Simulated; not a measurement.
## Equation of state of nickel, bcc

These are results of DFT, revPBE, plane waves (420 eV) with PAW, scalar-relativistic, not measurements. The PAW files were generated under PBE, with cores re-solved for the functional.

The cell is scaled uniformly from the relaxed one, with fractional coordinates and shape fixed. Energies are extrapolated to zero smearing, pressures are those at the given smearing. Magnetic state: ferromagnetic.

| V (Å³/atom) | E − E₀ (meV/atom) | P (GPa) | sphere moment (μB) |
| --- | --- | --- | --- |
| 9.872 | 117.0 | 31.26 | 0.53 |
| 10.321 | 47.7 | 18.45 | 0.58 |
| 10.769 | 11.0 | 8.23 | 0.60 |
| 11.218 | 0.0 | 0.13 | 0.62 |
| 11.667 | 9.2 | -6.27 | 0.63 |
| 12.115 | 34.4 | -11.31 | 0.64 |
| 12.564 | 72.2 | -15.26 | 0.66 |

Q: Fit a third-order Birch-Murnaghan equation.

A: V₀ = 11.22 Å³/atom, B₀ = 180 GPa, B₀′ = 4.9.

Cost: 7 timed runs behind this (revPBE equation of state) took 3.5 to 6.4 s of wall time each (median 4.4 s), on 2 threads (processor not recorded). The program was a development build.
